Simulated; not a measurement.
# What DFT gives for TlSbS2

```
Tl Sb S
1.0
     6.00881    0.06165    0.01199
    -1.34957    6.00267    0.03996
    -1.70096   -2.68452   11.21313
Tl Sb S
4 4 8
Direct
  0.56094 0.30948 0.65960
  0.43157 0.70907 0.33862
  0.12548 0.25442 0.92341
  0.91916 0.74702 0.07579
  0.54815 0.17619 0.14603
  0.43158 0.80719 0.84520
  0.03634 0.23479 0.44034
  0.96842 0.80991 0.62184
  0.39751 0.77565 0.09681
  0.54483 0.16500 0.92383
  0.00590 0.21995 0.17402
  0.01643 0.80072 0.83707
  0.63229 0.25279 0.39100
  0.36244 0.75475 0.63222
  0.00792 0.82754 0.37071
  0.04265 0.21650 0.64363
```

Level: PBE, no spin polarisation; 420 eV; 3×3×2 (shifted by 0.5, 0.5, 0 steps) mesh; gaussian occupations (width 0.0845 eV); the program, fixed geometry.

Formation energy: -0.15 eV an atom against the elements' usual phases (free molecules for gases, crystals otherwise, with no correction for O₂ or N₂), so it is bound against them; other compounds may still compete. Relaxing would lower it.
Band edges: Within 0.7 eV of the edges, the states project mainly on S p (66 %) and Tl s (13 %) below the gap and on Sb p (44 %), S p (24 %) and Tl p (14 %) above it.
Forces: The largest is on Sb6: 5.70 eV/Å, components (0.70, -5.64, -0.41). It makes 158° with the line to a nearest neighbour, S10 at 2.14 Å, pointing away from it.
Stress: The pressure is 8.0 GPa (compression positive), so with the atoms held at these fractions the cell would first expand; the forces are large, so a full relaxation may end otherwise. The principal stresses 5.8, 8.6, 9.5 GPa differ, so its shape would change too.
Electronic structure: The gap on the k mesh is 0.55 eV; the mesh may miss the band edges, so the true gap of this level can be smaller.

Origin: a strained cell with displaced atoms, so it need not be a known compound. Caveats: an odd or shifted mesh can miss the band edges, so this level's true gap may be smaller; no spin-orbit coupling, which can shift this gap by tenths of an eV; atoms or cell far from equilibrium.

Time and hardware: the run behind this (16 atoms in its input) took 2.6 min of wall time on 2 threads (processor not recorded). The command was `dft run input.yaml --threads 2 --pin off --max-ram 2560MiB --backend cpu --events-out ev --progress --plain --runs-dir out`. The program was a development build.
